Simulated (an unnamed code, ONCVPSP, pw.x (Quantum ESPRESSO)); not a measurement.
From atom to crystal: ONCV potential for tungsten

ONCVPSP 4.0.1.1 (patched build) input, shortened (lines: element, Z, core and valence counts, functional; n l f; lmax; l rc ep ncon nbas qcut; lloc lpopt rc5 dvloc0; l nproj debl; icmod fcfact rcfact), PBE, scalar-relativistic:

```
  W 74.00   10    4        4      upf
    1    0    2.00
    2    0    2.00
    2    1    6.00
    3    0    2.00
    3    1    6.00
    3    2   10.00
    4    0    2.00
    4    1    6.00
    4    2   10.00
    4    3   14.00
    5    0    2.00
    5    1    6.00
    5    2    4.00
    6    0    2.00
    3
    0    1.95    0.00    4    8    7.00
    1    1.75    0.00    4    8    6.10
    2    2.90    0.00    4    8    6.30
    3    2.70    0.09    4    8    3.90
    4    4    1.25    3.00
    0    2    1.50
    1    2    1.30
    2    2    1.70
    3    1    3.10
    0    0.00    0.00
```

In the p channel the program set the typed energies aside and used -1.588, 0.250 Ha.

Atomic tests: cutoffs needed: 15 Ha and 19 Ha (the cutoffs (Ha) at which the residual kinetic energy of the hardest occupied pseudo-wave falls to 1 and 0.1 mHa per electron); ghost test: no bound ghost flagged; no localised positive-energy state flagged; largest excitation error: -195 meV (all-electron minus pseudo) for 5s2 5p5 5d4 6s2, out of 4 test configurations.

Crystal test: fcc W in pw.x 7.5, no spin, 14³ k-points, Fermi–Dirac smearing 0.01 Ry, cutoffs 45/180 Ry. The reference is all-electron LAPW (unnamed code) with the same functional, mesh and smearing; V0 and B0 come from Birch–Murnaghan fits to the pressures at five volumes. Errors are pseudo minus all-electron; Δ is the rms difference of the E(V) curves that follow from these fits, minima aligned, over ±6 % about the mean V0. Mesh and smearing are coarse, so the numbers serve the comparison and aren't converged zero-temperature values; the lattice is a test structure that the element need not adopt.

| V (Å³/atom) | P all-electron (GPa) | P pseudo (GPa) |
| --- | --- | --- |
| 15.654 | 15.90 | 15.45 |
| 16.066 | 7.42 | 7.02 |
| 16.478 | -0.06 | -0.41 |
| 16.890 | -6.66 | -6.97 |
| 17.302 | -12.47 | -12.75 |

All-electron: a0 = 4.039 Å (V0 = 16.47 Å³/atom), B0 = 280.9 GPa.

Pseudopotential: mean pressure error (GPa): -0.36; a0 (Å): 4.037; a0 error (%): -0.04; B0 error (%): -0.1; Δ (meV/atom): 1.3. The largest radius (2.90 bohr) exceeds half the bond length (2.70 bohr), so the spheres overlap, which is one possible source of error among others.

At the middle volume, how do free energy and pressure move when the wave cutoff is lowered (ecutrho kept at four times it)?

```
cutoff (Ry)  shift of F (meV/atom)  shift of P (GPa)
         20                +1515.8            -64.75
         27                 +210.4             -8.69
         36                  +17.7             -1.36
```

The run at the middle volume (104 k-points, 6 iterations) took about 5.8 s on one core of a shared host (Intel(R) Xeon(R) 6975P-C, 192 threads, 1512 GiB, load 62).
